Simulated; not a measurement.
## From PBEsol to G0W0: Ga2AsP (zincblende [001] superlattice) (P-4m2)

Wanted: the gap of Ga2AsP (zincblende [001] superlattice) (P-4m2) with a many-body correction, and the time that it takes.

Calculated with an electronic-structure code; PBEsol, then G0W0 on it, plane waves, PAW.

The structure was built from a prototype and need not be the compound's stable phase.

### 1. Starting point

The structure is tetragonal, space group P-4m2 (No. 115). The conventional cell has a = 3.926 Å, b = 3.926 Å, c = 11.108 Å, α = 90.00°, β = 90.00°, γ = 90.00°. Ga has 2 P at 2.38 Å and 2 As at 2.43 Å nearest. As has 4 Ga at 2.43 Å nearest. Nearest to Ga lie 4 As at 2.43 Å. Nearest to P lie 4 Ga at 2.38 Å. Nearest to Ga lie 4 P at 2.38 Å. It derives from GaAs. Farther neighbours are not listed.

The start is a generated structure, not a measured one.

The logs state that the PAW files were generated under PBE.

### 2. Relaxing the structure

The structure is relaxed first.

This step: DFT, PBEsol, plane waves, PAW; PAW set soft_1.

Contents of input.yaml:

```yaml
crystal:
  lattice:
    - [3.9259275598, 0.0, 0.0]
    - [0.0, 3.9259275598, 0.0]
    - [0.0, 0.0, 11.1079184345]
  atoms:
    - { symbol: Ga, position: [0.0, 0.0, 0.0602133429] }
    - { symbol: As, position: [0.5, 0.0, 0.1897866571] }
    - { symbol: Ga, position: [0.5, 0.5, 0.3193599712] }
    - { symbol: As, position: [0.0, 0.5, 0.4489332853] }
    - { symbol: Ga, position: [0.0, 0.0, 0.5785065994] }
    - { symbol: P, position: [0.5, 0.0, 0.6989332853] }
    - { symbol: Ga, position: [0.5, 0.5, 0.8193599712] }
    - { symbol: P, position: [0.0, 0.5, 0.9397866571] }
kpoints:
  mp_grid: { grid: [6, 6, 2] }
hamiltonian:
  xc: pbesol
  pseudopotentials: { kind: paw, paw: { folder: soft_1 }, xc_functional: pbe }
scf:
  occupations: { method: fermi_dirac, width: 0.02 }
relax:
  f_tol: 0.015
  max_steps: 100
  cell: {}
```

The run is started by

```sh
$ dft run input.yaml --threads 8 --pin off --max-ram 17510MiB --backend cpu --events-out ev --progress --plain --runs-dir out
```

Numbers of over 12 decimals in the logs are rounded to 6 here.

Output:

```text
Engine: dft, aarch64-unknown-linux-gnu
Pseudopotentials: kind: paw
Pseudopotential: Ga, paw, valence charge 13, recommended cutoff 420 eV (normal), soft_1/Ga.paw
Pseudopotential: As, paw, valence charge 15, recommended cutoff 420 eV (normal), soft_1/As.paw
Pseudopotential: P, paw, valence charge 5, recommended cutoff 420 eV (normal), soft_1/P.paw
Functional definition: PBEsol
  exchange = pbesol_x
  correlation = pbesol_c
Crystal: 8 atoms, lattice volume = 171.205 Å³
Basis set: ecut = 420 eV, 3381 PW (Γ), exchange–correlation on 54×54×150 points (8 copies of the dense FFT grid, shifted against one another)
Bands: 56, of which v1, the nominal top of the filled ones, is band 46 counted from 1 (45 counted from 0)
Symmetry: 8 space group operations
Space group: P-4m2 (ITA 115), of the structure as read, at distance tolerance 5.6e-5 Å
k-points: 20 of 72
Non-local potential: Ga, projectors of the file, l = 0: 2, l = 1: 2, l = 2: 3, l = 3: 1
Non-local potential: As, projectors of the file, l = 0: 2, l = 1: 2, l = 2: 3, l = 3: 1
Non-local potential: P, projectors of the file, l = 0: 2, l = 1: 2, l = 2: 1
PAW form: soft (Blöchl's): semilocal exchange-correlation on the pseudo side does not see the compensation charge
PAW frozen core: Ga, regenerated for the run's functional, and the local potential with it (the file was generated under x = pbe(κ = 0.804, μ = 0.219515), c = pbe(β = 0.066725))
PAW frozen core: As, regenerated for the run's functional, and the local potential with it (the file was generated under x = pbe(κ = 0.804, μ = 0.219515), c = pbe(β = 0.066725))
PAW frozen core: P, regenerated for the run's functional, and the local potential with it (the file was generated under x = pbe(κ = 0.804, μ = 0.219515), c = pbe(β = 0.066725))
PAW one-centre angular grid: Ga, 590 points (default); XC on 64 Gauss nodes
PAW one-centre angular grid: As, 590 points (default); XC on 64 Gauss nodes
PAW one-centre angular grid: P, 110 points (default); XC on 64 Gauss nodes
Initial density: superposition of atomic densities (chi_scale 0.1, normalization cell, long waves kept (reshape's long-wave potential 0.29 eV rms))
Initial wavefunctions: pseudopotential atomic-orbital guess
Functional: x = pbesol(κ = 0.804, μ = 0.123457), c = pbesol(β = 0.046)
SCF iter   1: F=—  HF=-26082.461569 eV  |F-HF|=—  |Δ(HF+E_count)|=         —  Δρ=4.49e-2  dr2=3.08e0  ethr=3.10e-3  ⟨swp⟩=7.0  Hψ=4472  notcnv=0
preconditioner: auto → Resta (q_TF=auto, 2.460 Å⁻¹)  ε∞=3.8  [insulator: Δε(μ)=0.912 eV  Ē_g=14.272 eV  σ=0.020 eV  W_gap=1.00  n_scr=48 (ndim 8)  ℏωp=24.1 eV  f_vac=0.000  D(μ)=0.00/eV (n_scr^D=0)  ε∞_Penn≈3.8]
SCF iter   2: F=—  HF=-26081.932541 eV  |F-HF|=—  |Δ(HF+E_count)|=   5.29e-1  Δρ=2.48e-2  dr2=7.02e-1  ethr=3.10e-3  ⟨swp⟩=2.6  Hψ=1457  notcnv=0  defer=77
SCF iter   3: F=—  HF=-26081.786720 eV  |F-HF|=—  |Δ(HF+E_count)|=   1.46e-1  Δρ=5.19e-3  dr2=9.57e-2  ethr=7.63e-4  ⟨swp⟩=2.4  Hψ=1393  notcnv=0  defer=77
SCF iter   4: F=—  HF=-26081.771788 eV  |F-HF|=—  |Δ(HF+E_count)|=   1.49e-2  Δρ=1.56e-3  dr2=6.49e-3  ethr=1.04e-4  ⟨swp⟩=3.0  Hψ=2179  notcnv=0  defer=77
SCF iter   5: F=—  HF=-26081.772737 eV  |F-HF|=—  |Δ(HF+E_count)|=   9.49e-4  Δρ=9.47e-4  dr2=1.30e-3  ethr=7.06e-6  ⟨swp⟩=2.0  Hψ=2220  notcnv=0  defer=77
SCF iter   6: F=—  HF=-26081.773323 eV  |F-HF|=—  |Δ(HF+E_count)|=   5.86e-4  Δρ=3.50e-4  dr2=1.70e-4  ethr=1.41e-6  ⟨swp⟩=2.0  Hψ=1884  notcnv=0  defer=77
SCF iter   7: F=—  HF=-26081.773310 eV  |F-HF|=—  |Δ(HF+E_count)|=   1.29e-5  Δρ=7.56e-5  dr2=8.86e-6  ethr=1.85e-7  ⟨swp⟩=2.0  Hψ=1963  notcnv=0  defer=77
SCF iter   8: F=—  HF=-26081.773339 eV  |F-HF|=—  |Δ(HF+E_count)|=   2.92e-5  Δρ=3.63e-5  dr2=1.24e-6  ethr=9.63e-9  ⟨swp⟩=2.0  Hψ=1994  notcnv=0  defer=77
SCF iter   9: F=-26081.773344 eV  HF=-26081.773343 eV  |F-HF|=8.65e-8  |Δ(HF+E_count)|=   4.16e-6  Δρ=7.20e-6  dr2=7.51e-8  ethr=1.09e-10  ⟨swp⟩=4.0  Hψ=4999  notcnv=0
SCF 1 converged in 9 iterations: F = -26081.773344 eV  dr2 = 7.51e-8
  greatest PAW one-centre occupation: 0.999 electrons in one spin orbital (limit 2), on the As atom at site 3 (counted from 0), in its partial waves of l = 2
relax step   1: F+E_penalty+E_count = -26081.77334357 eV  Δ(F+E_penalty+E_count) = +0.000e0 eV  max|allowed force component| = 1.376e-2 eV/Å  Δτ_max = 0.0000 Å  P = -0.212 GPa  Ω = 171.205 Å³  (9 SCF iters, dr2 threshold 1.00e-7 eV, accepted)
[...]
relax step   2: F+E_penalty+E_count = -26081.77390115 eV  Δ(F+E_penalty+E_count) = -5.576e-4 eV  max|allowed force component| = 5.586e-3 eV/Å  Δτ_max = 0.0014 Å  P = -0.040 GPa  Ω = 170.819 Å³  energy of the carried Pulay correction = +6.313e-5 eV  (4 SCF iters, dr2 threshold 2.83e-7 eV, accepted)
[...]
relax step   3: F+E_penalty+E_count = -26081.77394275 eV  Δ(F+E_penalty+E_count) = -4.161e-5 eV  max|allowed force component| = 5.534e-4 eV/Å  Δτ_max = 0.0007 Å  P = -0.000 GPa  Ω = 170.730 Å³  energy of the carried Pulay correction = +7.765e-5 eV  (5 SCF iters, dr2 threshold 8.02e-9 eV, accepted)
[...]
relax step   4: F+E_penalty+E_count = -26081.77385805 eV  Δ(F+E_penalty+E_count) = +8.471e-5 eV  max|allowed force component| = 5.508e-4 eV/Å  Δτ_max = 0.0000 Å  P = -0.000 GPa  Ω = 170.730 Å³  stress off target by 9.39e-4 GPa  SCF on the basis re-selected at this cell (its energy is not comparable with the rows above)  (5 SCF iters)
basis re-selected at this cell: Δ(F+E_penalty+E_count) = +8.471e-5 eV, ΔP = -0.000 GPa vs the last step (what re-selecting the basis moved, of the pressure what is left beyond the Pulay correction that the steps carried, after the strain that the cell walked since its last selection, with what the two solves' SCF thresholds leave and, on support functions, any second-order correction that the steps lacked; it is no m [...]
SCF converged after 5 iterations
Free energy (F): -26081.773858 eV
Harris-Foulkes:  -26081.773858 eV  (|F-HF|=3.27e-11)
Internal energy: -26081.773858 eV  (E = F + TS)
E sigma→0 (E₀):  -26081.773858 eV
Fermi energy:    8.019473 eV
--- Per-component energies (eV) ---
  E_band       = -767.653801
  E_kinetic    = 781.269601
  E_local      = -11595.754351  (includes V_loc(G=0)·N_el)
  E_nonlocal   = -1086.535762
  E_hartree    = 6749.854077
  E_xc         = -536.080475
  E_vxc        = -494.479325  (∫ρ·V_xc dr)
  E_paw        = -12837.865541  (= ΣΔE_a)
  E_vpaw       = -1871.861353  (= ΣTr[D̂ρ^β])
  E_aug_tail   = -0.000843  (compensation charges beyond the density's cutoff)
  E_ewald      = -7562.137532
  E_core_change = 5.476969  (= ΣΔE_core)
  E_smearing   = -0.000000  (= −TS)
  E_closure    = -0.000000  (closes the sum)
  Σ components = -26081.773858   (vs F -26081.773858, Δ=0.00e0)
--- Forces (eV/Å), atoms counted from 1 ---
  atom   1  Ga    -0.00000000     0.00000000     0.00055080
  atom   2  As    -0.00000000     0.00000000     0.00040575
  atom   3  Ga    -0.00000000     0.00000000    -0.00000000
  atom   4  As    -0.00000000     0.00000000    -0.00040575
  atom   5  Ga    -0.00000000     0.00000000    -0.00055080
  atom   6  P     -0.00000000     0.00000000    -0.00042902
  atom   7  Ga    -0.00000000     0.00000000    -0.00000000
  atom   8  P     -0.00000000     0.00000000     0.00042902
  max |Σ_I F_I| component: 4.69e-16 eV/Å
--- Stress (GPa, compression-positive) ---
       -0.000743       0.000000      -0.000000
        0.000000      -0.000743       0.000000
       -0.000000       0.000000       0.000939
  P = ⅓ Tr σ = -0.0002 GPa (-0.002 kbar)
--- Relaxed structure (3 steps of the walk, 3 accepted, 1 SCFs on fresh bases) ---
  F+E_penalty+E_count = -26081.77385805 eV   max|allowed force component| = 5.508e-4 eV/Å   (the final SCF, on the basis selected at the relaxed cell)
  cell:  # Å, volume = 170.7303 Å³
    - [3.925947, 0.0, 0]
    - [0.0, 3.925947, 0.0]
    - [0, 0.0, 11.076986]
  atoms:
    - { symbol: Ga, position: [0, 0.0, 0.060215] }
    - { symbol: As, position: [0.500000, 0.0, 0.189882] }
    - { symbol: Ga, position: [0.500000, 0.500000, 0.319360] }
    - { symbol: As, position: [0, 0.500000, 0.448838] }
    - { symbol: Ga, position: [0, 0.0, 0.578505] }
    - { symbol: P, position: [0.500000, 0.0, 0.698866] }
    - { symbol: Ga, position: [0.500000, 0.500000, 0.819360] }
    - { symbol: P, position: [0, 0.500000, 0.939854] }
```

Run time: 7.8 s. Hardware: 8 threads of Arm Neoverse V2, shared host; peak memory 0.73 GiB.

Relaxation path:

| step | energy less that of the first step (eV) | largest force component (eV/Å) | pressure (GPa) | volume (Å³) |
| --- | --- | --- | --- | --- |
| 1 | 0.0000 | 0.0138 | -0.21 | 171.21 |
| 2 | -0.0006 | 0.0056 | -0.04 | 170.82 |
| 3 | -0.0006 | 0.0006 | 0.00 | 170.73 |
| 4* | -0.0005 | 0.0006 | 0.00 | 170.73 |

Relaxation steps marked * repeat the geometry before them on a plane-wave basis chosen anew for their cell, so energy and pressure can jump there.

The run keeps the 8 symmetry operations that it works with, so distortions that break them were not tested.

| conventional cell, symmetrised | before | after | change |
| --- | --- | --- | --- |
| a (Å) | 3.926 | 3.926 | +0.0 % |
| b (Å) | 3.926 | 3.926 | +0.0 % |
| c (Å) | 11.108 | 11.077 | -0.3 % |
| volume (Å³/atom) | 21.40 | 21.34 | -0.3 % |

Final coordinates:

```cif
data_structure
_symmetry_space_group_name_H-M 'P 1'
_symmetry_Int_Tables_number 1
_cell_length_a 3.9259
_cell_length_b 3.9259
_cell_length_c 11.0770
_cell_angle_alpha 90.000
_cell_angle_beta 90.000
_cell_angle_gamma 90.000
_cell_volume 170.73
loop_
_atom_site_label
_atom_site_type_symbol
_atom_site_fract_x
_atom_site_fract_y
_atom_site_fract_z
_atom_site_occupancy
Ga1 Ga 0.00000 0.00000 0.06022 1
As2 As 0.50000 0.00000 0.18988 1
Ga3 Ga 0.50000 0.50000 0.31936 1
As4 As 0.00000 0.50000 0.44884 1
Ga5 Ga 0.00000 0.00000 0.57850 1
P6 P 0.50000 0.00000 0.69887 1
Ga7 Ga 0.50000 0.50000 0.81936 1
P8 P 0.00000 0.50000 0.93985 1
```

### 3. Bands along the symmetry lines

Levels along a band path and on the mesh show where this functional puts the band edges.

Contents of input.yaml:

```yaml
crystal:
  lattice:
    - [3.9259473074, 0.0, 0.0]
    - [0.0, 3.9259473074, 0.0]
    - [0.0, 0.0, 11.0769864183]
  atoms:
    - { symbol: Ga, position: [0.0, 0.0, 0.0602152032] }
    - { symbol: As, position: [0.5, 0.0, 0.1898820111] }
    - { symbol: Ga, position: [0.5, 0.5, 0.3193599712] }
    - { symbol: As, position: [0.0, 0.5, 0.4488379313] }
    - { symbol: Ga, position: [0.0, 0.0, 0.5785047392] }
    - { symbol: P, position: [0.5, 0.0, 0.6988655742] }
    - { symbol: Ga, position: [0.5, 0.5, 0.8193599712] }
    - { symbol: P, position: [0.0, 0.5, 0.9398543682] }
kpoints:
  mp_grid: { grid: [6, 6, 2] }
  band_path:
    path:
      - [[0.0, 0.0, 0.0], [0.0, 0.5, 0.0], [0.5, 0.5, 0.0], [0.0, 0.0, 0.0], [0.0, 0.0, 0.5], [0.0, 0.5, 0.5], [0.5, 0.5, 0.5], [0.0, 0.0, 0.5]]
      - [[0.0, 0.5, 0.0], [0.0, 0.5, 0.5]]
      - [[0.5, 0.5, 0.0], [0.5, 0.5, 0.5]]
    npoints: 10
hamiltonian:
  xc: pbesol
  pseudopotentials: { kind: paw, paw: { folder: soft_1 }, xc_functional: pbe }
scf:
  occupations: { method: fermi_dirac, width: 0.02 }
  n_extra_bands: 6
output:
  eigenvalues: true
  forces: true
  stress: true
  write_density: true
  write_potential: true
  elf: true
  volumetric_format: npy
```

Output:

```text
[...]
Crystal: 8 atoms, lattice volume = 170.730 Å³
Basis set: ecut = 420 eV, 3357 PW (Γ), exchange–correlation on 54×54×150 points (8 copies of the dense FFT grid, shifted against one another)
Bands: 52, of which v1, the nominal top of the filled ones, is band 46 counted from 1 (45 counted from 0)
Symmetry: 8 space group operations
[...]
k-points: 20 of 72
[...]
SCF iter   1: F=—  HF=-26082.462980 eV  |F-HF|=—  |Δ(HF+E_count)|=         —  Δρ=4.50e-2  dr2=3.08e0  ethr=3.10e-3  ⟨swp⟩=7.2  Hψ=4149  notcnv=0
[...]
SCF iter   9: F=-26081.773858 eV  HF=-26081.773858 eV  |F-HF|=8.33e-8  |Δ(HF+E_count)|=   3.31e-6  Δρ=6.64e-6  dr2=6.87e-8  ethr=1.09e-10  ⟨swp⟩=16.1  Hψ=8933  notcnv=0
SCF 1 converged in 9 iterations: F = -26081.773858 eV  dr2 = 6.87e-8
[...]
NSCF: frozen V_eff on 93 k-points
SCF converged after 9 iterations
Free energy (F): -26081.773858 eV
[...]
Internal energy: -26081.773858 eV  (E = F + TS)
E sigma→0 (E₀):  -26081.773858 eV
Fermi energy:    8.019438 eV
[...]
--- Forces (eV/Å), atoms counted from 1 ---
  atom   1  Ga     0.00000000     0.00000000     0.00055098
  atom   2  As    -0.00000000     0.00000000     0.00040220
  atom   3  Ga    -0.00000000     0.00000000     0.00000000
  atom   4  As    -0.00000000     0.00000000    -0.00040220
  atom   5  Ga     0.00000000     0.00000000    -0.00055098
  atom   6  P     -0.00000000     0.00000000    -0.00041016
  atom   7  Ga     0.00000000     0.00000000     0.00000000
  atom   8  P     -0.00000000     0.00000000     0.00041016
  max |Σ_I F_I| component: 1.69e-26 eV/Å
--- Stress (GPa, compression-positive) ---
       -0.000623       0.000000       0.000000
        0.000000      -0.000623       0.000000
        0.000000       0.000000       0.001046
  P = ⅓ Tr σ = -0.0001 GPa (-0.001 kbar)
--- Band table (eV; the first three rows and the last of 20) ---
  k-point 0: bands = [... 42 lower, 5.8078, 7.4477, 7.4868, 7.4868, 8.5367, 8.8386, 8.8989, 9.4214, ... 2 higher]
  k-point 1: bands = [... 42 lower, 6.6325, 6.6325, 6.9747, 6.9747, 8.7548, 8.8768, 9.7197, 9.7669, ... 2 higher]
  k-point 2: bands = [... 42 lower, 5.8107, 5.9400, 6.7624, 7.3795, 9.1061, 9.6528, 10.0010, 10.0482, ... 2 higher]
  k-point 19: bands = [... 42 lower, 4.2939, 4.3467, 4.4423, 4.4423, 9.8664, 9.8664, 10.1732, 10.1732, ... 2 higher]
```

Elapsed: 8.7 s, on 8 threads; peak memory 1 GiB; 67 s of CPU time.

Numbers from this step:

```
pressure             : -6.69e-5 GPa
filled bands         : 46
gap                  : 1.050 eV
valence top at       : Γ
conduction bottom at : Γ
least direct gap     : 1.050 eV
```

Over mesh and path the gap is 1.050 eV, direct, at k = Γ.

Electronic bands along the path, in eV, zero at the top of the highest nominally filled band:

| point | band 43 | band 44 | band 45 | band 46 | band 47 | band 48 | band 49 | band 50 |
| --- | --- | --- | --- | --- | --- | --- | --- | --- |
| Γ | -1.68 | -0.04 | 0.00 | 0.00 | 1.05 | 1.35 | 1.41 | 1.93 |
| halfway | -1.56 | -1.41 | -1.40 | -0.26 | 1.84 | 2.34 | 2.42 | 2.60 |
| X | -1.17 | -1.17 | -0.93 | -0.92 | 1.21 | 1.21 | 2.81 | 2.82 |
| halfway | -2.52 | -2.52 | -2.00 | -2.00 | 2.61 | 2.61 | 3.09 | 3.13 |
| M | -2.73 | -2.73 | -2.73 | -2.73 | 1.40 | 1.40 | 1.62 | 1.62 |
| halfway | -1.75 | -1.73 | -1.25 | -1.25 | 1.96 | 2.78 | 2.86 | 3.45 |
| Γ | -1.68 | -0.04 | 0.00 | 0.00 | 1.05 | 1.35 | 1.41 | 1.93 |
| halfway | -1.25 | -0.75 | -0.19 | -0.19 | 1.28 | 1.46 | 1.73 | 1.91 |
| Z | -0.85 | -0.85 | -0.51 | -0.51 | 1.27 | 1.39 | 2.23 | 2.28 |
| halfway | -0.88 | -0.74 | -0.68 | -0.50 | 1.61 | 1.73 | 2.02 | 2.38 |
| R | -1.54 | -1.52 | -0.94 | -0.92 | 2.15 | 2.16 | 2.35 | 2.36 |
| halfway | -2.13 | -2.10 | -2.07 | -2.03 | 2.07 | 2.09 | 2.33 | 2.35 |
| A | -3.19 | -3.14 | -3.04 | -3.04 | 2.38 | 2.38 | 2.69 | 2.69 |
| halfway | -2.39 | -2.31 | -1.35 | -1.32 | 3.08 | 3.10 | 3.30 | 3.34 |
| Z | -0.85 | -0.85 | -0.51 | -0.51 | 1.27 | 1.39 | 2.23 | 2.28 |
| jump to X | -1.17 | -1.17 | -0.93 | -0.92 | 1.21 | 1.21 | 2.81 | 2.82 |
| halfway | -1.54 | -1.53 | -0.93 | -0.92 | 1.58 | 1.58 | 2.70 | 2.70 |
| R | -1.54 | -1.52 | -0.94 | -0.92 | 2.15 | 2.16 | 2.35 | 2.36 |
| jump to M | -2.73 | -2.73 | -2.73 | -2.73 | 1.40 | 1.40 | 1.62 | 1.62 |
| halfway | -2.89 | -2.88 | -2.85 | -2.85 | 1.70 | 1.70 | 1.94 | 1.94 |
| A | -3.19 | -3.14 | -3.04 | -3.04 | 2.38 | 2.38 | 2.69 | 2.69 |

Electrostatic potential energy in the ca plane at fractional y = 0.000, with atoms of Ga and As and P within 0.2 Å of it. With pseudopotentials it is smooth inside the atoms' cores, unlike the true potential.

Ten even steps from '_' (-31 eV) to '@' (37 eV), each cell a mean:
```
++@@@@**==++++**************++==++@@@@##==++++************++==
====++====++++++++**********++++====++====++++++**********++++
++========----==++++**********++++========----==++**********++
++++++==--==++----++************++++++==..____..==++**********
****++--==%%@@++--++++**************++--________--++**********
**++++==--##%%==--++++************++++--________==++**********
++++++==--------==++**********++++++++==--....--++++********++
==============++++**********++++============++++++********++++
==####++==++++++************++====####++==++++************++==
**@@@@##==++++**************++==**@@@@%%==++++************++==
```
Columns run along c (11.1 Å; values clipped at the 3rd and 97th percentile), rows up along a (3.9 Å). Atoms in or near the plane, at fractional coordinates: Ga at (0.06, 0.00), As at (0.19, 0.50), Ga at (0.58, 0.00), P at (0.70, 0.50).

Valence density in the ca plane at fractional y = 0.000, with atoms of Ga and As and P within 0.2 Å of it. It is the smooth field of the valence electrons, not physical close to the nuclei.

Values in e/Å³, 6 rows by 16 columns, each cell a mean:
```
 5  7  0  0  0  0  0  0  2 10  1  0  0  0  0  0
 0  0  1  1  0  0  0  0  0  0  1  1  0  0  0  0
 0  0  8 17  1  0  0  0  0  0  1  0  1  0  0  0
 0  0  4  9  0  0  0  0  0  0  1  0  0  0  0  0
 0  1  1  0  0  0  0  0  0  1  1  0  0  0  0  0
 9 14  0  0  0  0  0  0  3 19  1  0  0  0  0  0
```
Columns run along c (11.1 Å), rows up along a (3.9 Å). Atoms in or near the plane, at fractional coordinates: Ga at (0.06, 0.00), As at (0.19, 0.50), Ga at (0.58, 0.00), P at (0.70, 0.50).

(Part 1 of 2 ends here.)

[Paths, hosts, dates, memory and timing lines, banners, echoed tables and standing remarks are left out of the program output.]

[Logs are printed without paths, hosts, clocks, repeated set-up lines and the standing remarks that a program may print on its own settings, such as how far it seeks lower states.]

[Runs of the session that timed out or met a known fault of the program may be left out.]

[Cells called generated may have been cut or substituted from an entry of the Crystallography Open Database or the Materials Project.]

[Hosts, paths, dates, database ids (printed as entryN), source tags and the programs' standing remarks are cut or masked in the printed files.]

[Where an RPA ε∞ is given, it is that of the G0W0 mesh and is not shown converged in it. Names of k-points follow the symmetry that the program found, which can be lower than the space group named. Band edges on a path are those of the sampled points; other points can move an edge, and change direct to indirect where valleys lie close.]

[Hybrid gaps are those of their k-mesh and are not shown converged in it.]
